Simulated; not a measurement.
Input

```yaml
crystal:
  lattice:
    - [-4.3962442123, 4.1551855532, 1.7363989849]
    - [4.1551855532, -4.3962442123, 1.7363989849]
    - [2.5976739601, 2.5976739601, -2.1778983605]
  atoms:
    - { symbol: Tl, position: [0.9945427624, 0.0054572376, 1.0] }
    - { symbol: Tl, position: [0.7554572376, 0.2445427624, 0.5] }
hamiltonian:
  xc: blyp
  pseudopotentials:
    kind: paw
    paw:
      Tl: "pseudopotentials/Tl.paw"
basis:
  ecutwfc: 420
  fft_grid_basis: typed
kpoints:
  mp_grid: { grid: [19, 19, 15], shift: [0, 0, 0] }
magnetization:
  spin_polarized: false
scf:
  occupations: { method: fermi_dirac, width: 0.1 }
output:
  write_density: true
  write_potential: true
  elf: true
  volumetric_format: npy
```

Terminal output

```
Engine: dft, x86_64-unknown-linux-gnu
Pseudopotentials: kind: paw
Pseudopotential: Tl, paw, valence charge 13, recommended cutoff 420 eV (normal) 
Functional definition: BLYP
  parameter beta = 0.0042
  parameter a = 0.04918
  parameter b = 0.132
  parameter c = 0.2533
  parameter d = 0.349
  exchange = b88_x(beta = beta)
  correlation = lyp_c(a = a, b = b, c = c, d = d)
Crystal: 2 atoms, lattice volume = 72.655 Å³
Basis set: ecut = 420 eV, 1433 PW (Γ), exchange–correlation on 90×90×60 points (8 copies of the dense FFT grid, shifted against one another)
Bands: 17, of which v1, the nominal top of the filled ones, is band 13 counted from 1 (12 counted from 0)
Symmetry: 4 space group operations
Space group: C2/c (ITA 15), of the structure as read, at distance tolerance 4.2e-5 Å
k-points: 1430 of 5415
Non-local potential: Tl, projectors of the file, l = 0: 2, l = 1: 2, l = 2: 2, l = 3: 1
PAW form: soft (Blöchl's): semilocal exchange-correlation on the pseudo side does not see the compensation charge
PAW frozen core: Tl, regenerated for the run's functional, and the local potential with it (the file was generated under x = pbe(κ = 0.804, μ = 0.2195149727645171), c = pbe(β = 0.06672455060314922))
PAW one-centre angular grid: Tl, 590 points (default); XC on 64 Gauss nodes
Initial density: superposition of atomic densities (neutral atoms: chi_scale 0, normalization atom), corrected by the library's trained network
Initial wavefunctions: pseudopotential atomic-orbital guess
Functional: x = b88, c = lyp
SCF iter   1: F=—  HF=-22944.076603 eV  |F-HF|=—  |Δ(HF+E_count)|=         —  Δρ=4.86e-3  dr2=1.19e-2  ethr=1.77e-3  ⟨swp⟩=5.9  Hψ=114775  notcnv=0
SCF iter   2: F=—  HF=-22944.075083 eV  |F-HF|=—  |Δ(HF+E_count)|=   1.52e-3  Δρ=2.51e-3  dr2=3.80e-3  ethr=4.56e-5  ⟨swp⟩=2.1  Hψ=52402  notcnv=0
SCF iter   3: F=—  HF=-22944.076343 eV  |F-HF|=—  |Δ(HF+E_count)|=   1.26e-3  Δρ=6.60e-4  dr2=5.18e-4  ethr=1.46e-5  ⟨swp⟩=2.9  Hψ=43315  notcnv=0
SCF iter   4: F=—  HF=-22944.076618 eV  |F-HF|=—  |Δ(HF+E_count)|=   2.76e-4  Δρ=9.97e-5  dr2=8.39e-6  ethr=1.99e-6  ⟨swp⟩=3.0  Hψ=44459  notcnv=0
SCF iter   5: F=—  HF=-22944.076619 eV  |F-HF|=—  |Δ(HF+E_count)|=   6.14e-7  Δρ=4.68e-5  dr2=3.08e-6  ethr=3.23e-8  ⟨swp⟩=3.0  Hψ=45072  notcnv=0
SCF iter   6: F=—  HF=-22944.076621 eV  |F-HF|=—  |Δ(HF+E_count)|=   1.77e-6  Δρ=2.01e-5  dr2=7.64e-7  ethr=1.18e-8  ⟨swp⟩=2.8  Hψ=41620  notcnv=0
SCF iter   7: F=-22944.076621 eV  HF=-22944.076621 eV  |F-HF|=3.32e-8  |Δ(HF+E_count)|=   3.63e-7  Δρ=6.70e-6  dr2=7.88e-8  ethr=3.85e-10  ⟨swp⟩=1.0  Hψ=58818  notcnv=0
SCF 1 converged in 7 iterations: F = -22944.076621 eV  dr2 = 7.88e-8
SCF converged after 7 iterations
Free energy (F): -22944.076621 eV
Harris-Foulkes:  -22944.076621 eV  (|F-HF|=3.32e-8)
Internal energy: -22944.031873 eV  (E = F + TS)
E sigma→0 (E₀):  -22944.054247 eV
Entropy (-TS):   -0.044748 eV (-22.374 meV/atom)
Fermi energy:    7.904456 eV
--- Per-component energies (eV) ---
  E_band       = -48.903305
  E_kinetic    = 663.884866
  E_local      = -2038.703423  (includes V_loc(G=0)·N_el)
  E_nonlocal   = 630.983589
  E_hartree    = 755.398343
  E_xc         = -455.224262
  E_vxc        = -276.951940  (∫ρ·V_xc dr)
  E_paw        = -20387.340956  (= ΣΔE_a)
  E_vpaw       = -538.909268  (= ΣTr[D̂ρ^β])
  E_aug_tail   = 0.000059  (compensation charges beyond the density's cutoff)
  E_ewald      = -2112.740788
  E_core_change = -0.289301  (= ΣΔE_core)
  E_smearing   = -0.044748  (= −TS)
  E_closure    = 0.000000  (closes the sum)
  Σ components = -22944.076621   (vs F -22944.076621, Δ=0.00e0)
--- Band table (eV; the first three rows and the last of 1430) ---
  k-point 0: bands = ["-3.8398", "-3.8121", "-3.7272", "-3.6649", "-3.6320", "-3.4627", "-3.4444", "-3.4438", "-3.4338", "-3.3396", "-0.9437", "2.2554", "5.8698", "12.7995", "14.7299", "14.8668", "15.5892"]
  k-point 1: bands = ["-3.8309", "-3.8101", "-3.7213", "-3.6541", "-3.6345", "-3.4664", "-3.4507", "-3.4412", "-3.4294", "-3.3503", "-0.8857", "2.2889", "5.9440", "12.1863", "14.6587", "14.7235", "15.5305"]
  k-point 2: bands = ["-3.8123", "-3.8063", "-3.6989", "-3.6416", "-3.6230", "-3.4734", "-3.4614", "-3.4357", "-3.4247", "-3.3796", "-0.7109", "2.3864", "6.1643", "10.9652", "13.8466", "14.4798", "15.0429"]
  k-point 1429: bands = ["-3.8237", "-3.8152", "-3.7343", "-3.7333", "-3.4703", "-3.4581", "-3.4504", "-3.4446", "-3.3140", "-3.3126", "2.2253", "2.3343", "5.9359", "6.0411", "12.4859", "12.6397", "14.2803"]
```

The run behind this (2 atoms in its input) took 58 s (wall time) on 2 threads (processor not recorded). The program was a development build.
